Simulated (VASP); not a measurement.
# CdTe: structure and properties in VASP

Wanted: the relaxed cell of CdTe and its properties. The steps: full relaxation (rev-vdW-DF2), second relaxation, density, ELF and potential (rev-vdW-DF2), band structure (rev-vdW-DF2), density of states (rev-vdW-DF2), independent-particle dielectric function (rev-vdW-DF2), core levels (rev-vdW-DF2), band structure (rev-vdW-DF2 + SOC), bands along the symmetry lines (HSE06) and bands along the symmetry lines (TB-mBJ). The start is a cell from a database of measured crystal structures.

Program: VASP 6.6.1. Level of theory: rev-vdW-DF2; plane waves and PAW (Cd, Te), in the first sound run; inputs show where later runs differ. Results are calculated unless marked as measured.

### Step 1. The structure

Before any relaxation, the start is as follows. It takes space group F-43m (No. 216, cubic). The conventional cell has a = 6.480 Å, b = 6.480 Å, c = 6.480 Å, α = 90.00°, β = 90.00°, γ = 90.00°. Nearest to Cd lie 4 Te at 2.81 Å. Nearest to Te lie 4 Cd at 2.81 Å. Farther neighbours and most contacts between anions are not listed.

### Step 2. Full relaxation (rev-vdW-DF2)

Properties are meant for the cell that this level of theory prefers, so cell and atoms are relaxed first (ISIF = 3) until forces and stress are small; EDIFFG sets the threshold. rev-vdW-DF2 revises the exchange of vdW-DF2 for solids. LUSE_VDW switches on a nonlocal correlation term for dispersion.

The input, INCAR:

```
SYSTEM = CdTe
PREC = Accurate
ENCUT = 400
EDIFF = 1E-06
NELM = 100
ISMEAR = 0
SIGMA = 0.05
LREAL = .FALSE.
ALGO = Normal
GGA = MK
AGGAC = 0
LUSE_VDW = .TRUE.
PARAM1 = 0.1234
PARAM2 = 0.711357
ZAB_VDW = -1.8867
LASPH = .TRUE.
NBANDS = 15
LORBIT = 11
LWAVE = .FALSE.
LCHARG = .FALSE.
KPAR = 2
IBRION = 2
NSW = 60
ISIF = 3
EDIFFG = -0.01
```

The input, POSCAR:

```
CdTe
1.0
    0.0000000000      3.2400000000      3.2400000000
    3.2400000000      0.0000000000      3.2400000000
    3.2400000000      3.2400000000      0.0000000000
Cd Te
1 1
Direct
    0.0000000000      0.0000000000      0.0000000000
    0.2500000000      0.2500000000      0.2500000000
```

The input, KPOINTS:

```
Automatic mesh
0
Gamma
5 5 5
0 0 0
```

The projector-augmented-wave data sets are Cd and Te (PBE family, release 64).

Started as:

```bash
> mpirun -np 2 vasp_std
```

Output:

```text
[banner, memory and clock lines left out]
running    2 mpi-ranks, on    1 nodes
 distrk:  each k-point on    1 cores,    2 groups
 distr:  one band on    1 cores,    1 groups

 POSCAR found type information on POSCAR CdTe
 POSCAR found :  2 types and       2 ions
|                                                                             |
|               ----> ADVICE to this user running VASP <----                  |
|                                                                             |
|     You have switched on vdW-DFT.                                           |
|     This routine was written and supplied by Jiri Klimes. We recommend      |
|     that you carefully read and cite the following publications:            |
|       J. Klimes, D.R. Bowler, A. Michelides                                 |
|          J. Phys.: Cond Matt. 22 022201 (2010)                              |
|       J. Klimes, D.R. Bowler, A. Michelides                                 |
|          Phys. Rev. B. 83, 195131 (2011)                                    |
|     and references therein.                                                 |
|                                                                             |

|                                                                             |
|               ----> ADVICE to this user running VASP <----                  |
|                                                                             |
|     You enforced a specific xc type in the INCAR file but a different       |
|     [... a line on the potential file left out ...]
|     I HOPE YOU KNOW WHAT YOU ARE DOING!                                     |
|                                                                             |

 LDA part: xc-table for (Slater+PW92), standard interpolation
 POSCAR, INCAR and KPOINTS ok, starting setup
 FFT: planning ... GRIDC
 FFT: planning ... GRID_SOFT
 FFT: planning ... GRID
 WAVECAR not read
 entering main loop
       N       E                     dE             d eps       ncg     rms          rms(c)
DAV:   1     0.898363715563E+02    0.89836E+02   -0.72528E+03   308   0.838E+02
DAV:   2     0.265812080254E+01   -0.87178E+02   -0.83481E+02   356   0.227E+02
DAV:   3    -0.356754395002E+00   -0.30149E+01   -0.30118E+01   356   0.439E+01
DAV:   4    -0.386518797852E+00   -0.29764E-01   -0.29764E-01   457   0.378E+00
DAV:   5    -0.386579003472E+00   -0.60206E-04   -0.60206E-04   349   0.156E-01    0.545E+00
DAV:   6    -0.156506007915E+00    0.23007E+00   -0.42113E-01   328   0.808E+00    0.453E+00
DAV:   7    -0.140274095533E+00    0.16232E-01   -0.11214E-01   328   0.225E+00    0.173E+00
DAV:   8    -0.140442818284E+00   -0.16872E-03   -0.98488E-03   342   0.120E+00    0.514E-01
DAV:   9    -0.140521947394E+00   -0.79129E-04   -0.81239E-04   363   0.316E-01    0.105E-01
DAV:  10    -0.140536167196E+00   -0.14220E-04   -0.10095E-04   349   0.104E-01    0.495E-02
DAV:  11    -0.140548223258E+00   -0.12056E-04   -0.35083E-05   321   0.430E-02    0.345E-02
DAV:  12    -0.140546870802E+00    0.13525E-05   -0.31156E-06   342   0.138E-02    0.181E-02
DAV:  13    -0.140546748781E+00    0.12202E-06   -0.23690E-07   213   0.295E-03
   1 F= -.14054675E+00 E0= -.14054675E+00  d E =-.140547E+00
 curvature:   0.00 expect dE= 0.000E+00 dE for cont linesearch  0.000E+00
 trial: gam= 0.00000 g(F)=  0.235E-45 g(S)=  0.270E-01 ort = 0.000E+00 (trialstep = 0.100E+01)
 search vector abs. value=  0.270E-01
 bond charge predicted
       N       E                     dE             d eps       ncg     rms          rms(c)
DAV:   1    -0.467540384750E+00   -0.32699E+00   -0.62972E+00   342   0.298E+01    0.473E+00
DAV:   2    -0.186980123005E+00    0.28056E+00   -0.66269E-01   335   0.119E+01    0.152E+00
DAV:   3    -0.155463554622E+00    0.31517E-01   -0.64587E-02   356   0.265E+00    0.134E+00
DAV:   4    -0.149849301512E+00    0.56143E-02   -0.80152E-03   314   0.576E-01    0.236E-01
DAV:   5    -0.149607990996E+00    0.24131E-03   -0.61655E-04   321   0.274E-01    0.155E-01
DAV:   6    -0.149587181601E+00    0.20809E-04   -0.12793E-04   343   0.885E-02    0.609E-02
DAV:   7    -0.149580725468E+00    0.64561E-05   -0.28365E-05   356   0.620E-02    0.968E-03
DAV:   8    -0.149581840964E+00   -0.11155E-05   -0.37844E-06   314   0.200E-02    0.637E-03
DAV:   9    -0.149581863112E+00   -0.22148E-07   -0.58462E-07   192   0.824E-03
   2 F= -.14958186E+00 E0= -.14958186E+00  d E =-.903511E-02
 trial-energy change:   -0.009035  1 .order   -0.009456   -0.026998    0.008085
 step:   0.7563(harm=  0.7695)  dis= 0.00000  next Energy=    -0.150573 (dE=-0.100E-01)
 bond charge predicted
       N       E                     dE             d eps       ncg     rms          rms(c)
DAV:   1    -0.169839107511E+00   -0.20257E-01   -0.36951E-01   349   0.703E+00    0.102E+00
DAV:   2    -0.152514632332E+00    0.17324E-01   -0.43683E-02   349   0.295E+00    0.317E-01
DAV:   3    -0.150788889687E+00    0.17257E-02   -0.37932E-03   342   0.599E-01    0.267E-01
DAV:   4    -0.150545303153E+00    0.24359E-03   -0.43269E-04   314   0.150E-01    0.442E-02
DAV:   5    -0.150535917852E+00    0.93853E-05   -0.41921E-05   314   0.784E-02    0.354E-02
DAV:   6    -0.150536951166E+00   -0.10333E-05   -0.11490E-05   321   0.322E-02    0.925E-03
DAV:   7    -0.150536531681E+00    0.41948E-06   -0.90619E-07   150   0.110E-02
   3 F= -.15053653E+00 E0= -.15053653E+00  d E =-.998978E-02
 curvature:  -0.38 expect dE=-0.333E-09 dE for cont linesearch -0.333E-09
 trial: gam=-0.00018 g(F)=  0.168E-46 g(S)=  0.869E-09 ort = 0.484E-05 (trialstep = 0.951E+00)
 search vector abs. value=  0.100E-09
 reached required accuracy - stopping structural energy minimisation
```

Run time: 2 min. Hardware: 2 MPI ranks of AMD EPYC 7R43, shared host; peak memory 0.64 GiB.

Lines that name or quote the potential files are left out of all logs, and their timing lines are given in words.

OUTCAR, selected parts (step 2):

```text
ion  position               nearest neighbor table
   1  0.000  0.000  0.000-   2 2.81   2 2.81   2 2.81   2 2.81
   2  0.250  0.250  0.250-   1 2.81   1 2.81   1 2.81   1 2.81

  LATTYP: Found a face centered cubic cell.
 ALAT       =     6.4800000000

 Subroutine GETGRP returns: Found 24 space group operations
 (whereof 24 operations were pure point group operations)

The static configuration has the point symmetry T_d .

 Found     10 irreducible k-points:

   k-points           NKPTS =     10   k-points in BZ     NKDIM =     10   number of bands    NBANDS=     15

   dimension x,y,z NGX =    30 NGY =   30 NGZ =   30
   dimension x,y,z NGXF=    60 NGYF=   60 NGZF=   60

   ENCUT  =  400.0 eV  29.40 Ry    5.42 a.u.   7.47  7.47  7.47*2*pi/ulx,y,z

   NELECT =      18.0000    total number of electrons

 k-points in reciprocal lattice and weights: Automatic mesh
   0.00000000  0.00000000  0.00000000       0.008
   0.20000000  0.00000000  0.00000000       0.064
   0.40000000  0.00000000  0.00000000       0.064
   0.20000000  0.20000000  0.00000000       0.048
   0.40000000  0.20000000  0.00000000       0.192
  -0.40000000  0.20000000  0.00000000       0.192
  -0.20000000  0.20000000  0.00000000       0.096
   0.40000000  0.40000000  0.00000000       0.048
  -0.40000000  0.40000000  0.00000000       0.096
  -0.40000000  0.40000000  0.20000000       0.192

 average (electrostatic) potential at core
       1 -39.3384       2 -91.6567

 E-fermi :   2.1879

 k-point     1 :       0.0000    0.0000    0.0000
  band No.  band energies     occupation
    ...
      5      -6.0163      2.00000
      6      -6.0163      2.00000
      7       1.9645      2.00000
      8       1.9645      2.00000
      9       1.9645      2.00000
     10       2.4814      0.00000
     11       6.5386      0.00000
     12       6.5386      0.00000
     13       6.5386      0.00000
     14       9.2024      0.00000
    ...

 k-point     2 :       0.2000    0.0000    0.0000
  band No.  band energies     occupation
    ...
      5      -6.0171      2.00000
      6      -6.0171      2.00000
      7      -0.1664      2.00000
      8       1.6756      2.00000
      9       1.6756      2.00000
     10       3.7341      0.00000
     11       6.7664      0.00000
     12       6.9531      0.00000
     13       6.9531      0.00000
     14      10.2271      0.00000
    ...

 k-point     3 :       0.4000    0.0000    0.0000
  band No.  band energies     occupation
    ...
      5      -6.0102      2.00000
      6      -5.7900      2.00000
      7      -2.0162      2.00000
      8       1.2922      2.00000
      9       1.2922      2.00000
     10       3.6795      0.00000
     11       7.1231      0.00000
     12       7.1231      0.00000
     13       8.5824      0.00000
     14       9.9449      0.00000
    ...

Total vdW correction in eV:      3.8075441

  Total        0.0001096      0.0001096      0.0001096      0.0000000     -0.0000000      0.0000000
  in kB        0.0024973      0.0024973      0.0024973      0.0000000     -0.0000000      0.0000000
  external PRESSURE =       0.0024973 kB  Pullay stress =       0.0000000 kB

  energy-cutoff  :      400.00
  volume of cell :       70.32
      direct lattice vectors                 reciprocal lattice vectors
     0.000000000  3.276101250  3.276101250    -0.152620436  0.152620436  0.152620436
     3.276101250  0.000000000  3.276101250     0.152620436 -0.152620436  0.152620436
     3.276101250  3.276101250  0.000000000     0.152620436  0.152620436 -0.152620436

 POSITION                                       TOTAL-FORCE (eV/Angst)
 -----------------------------------------------------------------------------------
      0.00000      0.00000      0.00000        -0.000000     -0.000000     -0.000000
      1.63805      1.63805      1.63805         0.000000      0.000000      0.000000
 -----------------------------------------------------------------------------------
    total drift:                                0.000001      0.000001      0.000001

  FREE ENERGIE OF THE ION-ELECTRON SYSTEM (eV)
  ---------------------------------------------------
  free  energy   TOTEN  =        -0.1505365317 eV

  energy  without entropy=       -0.1505365317  energy(sigma->0) =       -0.15053653

Total vdW correction in eV:      3.8075698

 reached required accuracy - stopping structural energy minimisation

 total charge
# of ion       s       p       d       tot
------------------------------------------
    1        0.469   0.301   9.526  10.296
    2        1.354   2.039   0.019   3.413
--------------------------------------------------
tot          1.823   2.340   9.545  13.708

[... 3 further parts left out ...]
```

The gap is read on the k-mesh alone, so it is an upper bound where the band edges lie off the mesh. The PAW data sets were made with PBE, which is usual practice but a small mismatch for other functionals. The run keeps the 24 symmetry operations of its start, so it cannot find a distortion of lower symmetry.

Step by step:

| step | energy less that of the first step (eV) | largest force (eV/Å) | pressure (GPa) | volume (Å³) |
| --- | --- | --- | --- | --- |
| 1 | 0.0000 | 0.0000 | 1.44 | 68.02 |
| 2 | -0.0090 | 0.0000 | -0.41 | 71.08 |
| 3 | -0.0100 | 0.0000 | 0.00 | 70.32 |

```csv
"conventional cell, symmetrised",before,after,change
a (Å),6.480,6.552,+1.1 %
b (Å),6.480,6.552,+1.1 %
c (Å),6.480,6.552,+1.1 %
volume (Å³/atom),34.01,35.16,+3.4 %
```

Final coordinates:

```
Cd Te
1.0
     0.00000    3.27610    3.27610
     3.27610    0.00000    3.27610
     3.27610    3.27610    0.00000
Cd Te
1 1
Direct
  0.00000 0.00000 0.00000
  0.25000 0.25000 0.25000
```

This step gave:

```
electrons                       : 18
bands                           : 15
irreducible k-points            : 10
symmetry operations             : 24
free energy (TOTEN)             : -0.1505 eV
Fermi energy                    : 2.188 eV
pressure                        : 2.50e-4 GPa
metallic                        : no
valence top at k                : 0, 0, 0
conduction bottom at k          : 0, 0, 0
least direct gap at k           : 0, 0, 0
SCF cycles over all ionic steps : 29
gap on the k-mesh               : 0.5169 eV
least direct gap on the k-mesh  : 0.5169 eV
```

It ends with forces that vanish by symmetry and a pressure of 0.00 GPa. The volume lies +3.4 % from that of the database's start.

### Step 3. Second relaxation

The basis stayed that of the start cell while the cell moved. A rerun from the cell reached resets it; the error of the finite cutoff stays.

INCAR is that of step 2.

The input, POSCAR:

```
CdTe
1.0
    0.0000000000      3.2761012502      3.2761012502
    3.2761012502      0.0000000000      3.2761012502
    3.2761012502      3.2761012502      0.0000000000
Cd Te
1 1
Direct
    0.0000000000      0.0000000000      0.0000000000
    0.2500000000      0.2500000000      0.2500000000
```

KPOINTS is that of step 2.

Started as:

```bash
> mpirun -np 2 vasp_std
```

Output:

```text
[banner, memory and clock lines left out]
running    2 mpi-ranks, on    1 nodes
 distrk:  each k-point on    1 cores,    2 groups
 distr:  one band on    1 cores,    1 groups

 POSCAR found type information on POSCAR CdTe
 POSCAR found :  2 types and       2 ions
 [... a notice as in an earlier step ...]

 [... a notice as in an earlier step ...]

 LDA part: xc-table for (Slater+PW92), standard interpolation
 POSCAR, INCAR and KPOINTS ok, starting setup
 FFT: planning ... GRIDC
 FFT: planning ... GRID_SOFT
 FFT: planning ... GRID
 WAVECAR not read
 entering main loop
       N       E                     dE             d eps       ncg     rms          rms(c)
DAV:   1     0.937567248258E+02    0.93757E+02   -0.73001E+03   300   0.843E+02
DAV:   2     0.282494052929E+01   -0.90932E+02   -0.87406E+02   356   0.229E+02
DAV:   3    -0.370525644618E+00   -0.31955E+01   -0.31916E+01   363   0.455E+01
DAV:   4    -0.402122378351E+00   -0.31597E-01   -0.31596E-01   464   0.383E+00
DAV:   5    -0.402189658236E+00   -0.67280E-04   -0.67280E-04   363   0.165E-01    0.507E+00
DAV:   6    -0.170328773273E+00    0.23186E+00   -0.42265E-01   342   0.786E+00    0.428E+00
DAV:   7    -0.154622284966E+00    0.15706E-01   -0.10814E-01   328   0.218E+00    0.167E+00
DAV:   8    -0.154833030195E+00   -0.21075E-03   -0.93170E-03   335   0.116E+00    0.492E-01
DAV:   9    -0.154925835110E+00   -0.92805E-04   -0.82503E-04   363   0.308E-01    0.940E-02
DAV:  10    -0.154942192695E+00   -0.16358E-04   -0.99491E-05   363   0.103E-01    0.477E-02
DAV:  11    -0.154954867586E+00   -0.12675E-04   -0.33115E-05   335   0.392E-02    0.296E-02
DAV:  12    -0.154953545736E+00    0.13218E-05   -0.28614E-06   321   0.124E-02    0.157E-02
DAV:  13    -0.154953387751E+00    0.15799E-06   -0.22048E-07   206   0.286E-03
   1 F= -.15495339E+00 E0= -.15495339E+00  d E =-.154953E+00
 curvature:   0.00 expect dE= 0.000E+00 dE for cont linesearch  0.000E+00
 trial: gam= 0.00000 g(F)=  0.346E-45 g(S)=  0.167E-04 ort = 0.000E+00 (trialstep = 0.100E+01)
 search vector abs. value=  0.167E-04
 reached required accuracy - stopping structural energy minimisation
```

The job ended after 47 s (2 MPI ranks; peak memory 0.63 GiB; 92 s of CPU time).

Parts of OUTCAR (step 3):

```text
  LATTYP: Found a face centered cubic cell.
 ALAT       =     6.5522025004

The static configuration has the point symmetry T_d .

 Found     10 irreducible k-points:

   ENCUT  =  400.0 eV  29.40 Ry    5.42 a.u.   7.56  7.56  7.56*2*pi/ulx,y,z

   NELECT =      18.0000    total number of electrons

 E-fermi :   2.1876

 k-point     1 :       0.0000    0.0000    0.0000
  band No.  band energies     occupation
    ...
      5      -6.0171      2.00000
      6      -6.0171      2.00000
      7       1.9642      2.00000
      8       1.9642      2.00000
      9       1.9642      2.00000
     10       2.4815      0.00000
     11       6.5386      0.00000
     12       6.5386      0.00000
     13       6.5386      0.00000
     14       9.2023      0.00000
    ...

 k-point     2 :       0.2000    0.0000    0.0000
  band No.  band energies     occupation
    ...
      5      -6.0185      2.00000
      6      -6.0185      2.00000
      7      -0.1666      2.00000
      8       1.6752      2.00000
      9       1.6752      2.00000
     10       3.7341      0.00000
     11       6.7662      0.00000
     12       6.9531      0.00000
     13       6.9531      0.00000
     14      10.2270      0.00000
    ...

Total vdW correction in eV:      3.8076311

  Total        0.0151915      0.0151915      0.0151915      0.0000000     -0.0000000      0.0000000
  in kB        0.3461073      0.3461073      0.3461073      0.0000000     -0.0000000      0.0000000
  external PRESSURE =       0.3461073 kB  Pullay stress =       0.0000000 kB

 POSITION                                       TOTAL-FORCE (eV/Angst)
 -----------------------------------------------------------------------------------
      0.00000      0.00000      0.00000         0.000000      0.000000      0.000000
      1.63805      1.63805      1.63805        -0.000000     -0.000000     -0.000000
 -----------------------------------------------------------------------------------
    total drift:                                0.000001      0.000001      0.000001

  FREE ENERGIE OF THE ION-ELECTRON SYSTEM (eV)
  ---------------------------------------------------
  free  energy   TOTEN  =        -0.1549533878 eV

  energy  without entropy=       -0.1549533877  energy(sigma->0) =       -0.15495339

Total vdW correction in eV:      3.8075996

 total charge
# of ion       s       p       d       tot
------------------------------------------
    1        0.469   0.300   9.527  10.297
    2        1.354   2.039   0.019   3.413
--------------------------------------------------
tot          1.823   2.340   9.546  13.710

[... 6 parts as in an earlier step ...]

[... 6 further parts left out ...]
```

Little changed from the start: no atom moved by 0.005 Å and no cell edge by 0.1 %.

This step gave:

| Quantity | Value |
| --- | --- |
| free energy (TOTEN) | -0.1550 eV |
| pressure | 0.03461 GPa |
| SCF cycles over all ionic steps | 13 |
| gap on the k-mesh | 0.5173 eV |
| least direct gap on the k-mesh | 0.5173 eV |

It ends with forces that vanish by symmetry and a pressure of 0.03 GPa. The volume moved by under 0.01 %: the run met its threshold at the first step.

(Continued in part 2 of 6.)

[Lines on the potential files, build, host, timing and source positions are cut from VASP's logs without a mark.]

[Logs are printed without paths, hosts, clocks, repeated set-up lines and the standing remarks that a program may print on its own settings, such as how far it seeks lower states.]

[Hosts, paths, dates, database ids (printed as entryN), source tags and the programs' standing remarks are cut or masked in the printed files.]

[A measured line is paired with the nearest computed mode of its activity, which favours agreement.]

[In band tables of VASP the shares of atoms and orbitals are scaled to a sum of 1 inside the atoms' spheres.]
